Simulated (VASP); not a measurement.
MgTe (rocksalt): gaps by functional in VASP

```
CELL_PARAMETERS angstrom
0.00000 2.97540 2.97540
2.97540 0.00000 2.97540
2.97540 2.97540 0.00000
ATOMIC_POSITIONS crystal
Mg 0.00000 0.00000 0.00000
Te 0.50000 0.50000 0.50000
```

All runs share this cell. Band v is the last that the valence electrons fill when counted band by band, and c is the next. A negative gap between them is a band overlap, as in a metal.

```
                       level  gap (eV)  least direct gap (eV)  pressure (GPa)
                         PBE      0.43                   2.17             0.5
                      r²SCAN      0.96                   2.82            -0.2
                         LDA      0.33                   2.01            -2.7
                      PBEsol      0.42                   2.10            -1.1
PBE with spin–orbit coupling      0.15                   1.89               –
```

Time and hardware: 5 timed runs behind this (inputs of 2 atoms) needed 14 to 75 s of wall time each (median 16 s), on one MPI rank of Intel Xeon Platinum 8488C. The hosts were shared with other jobs, which can slow a run.
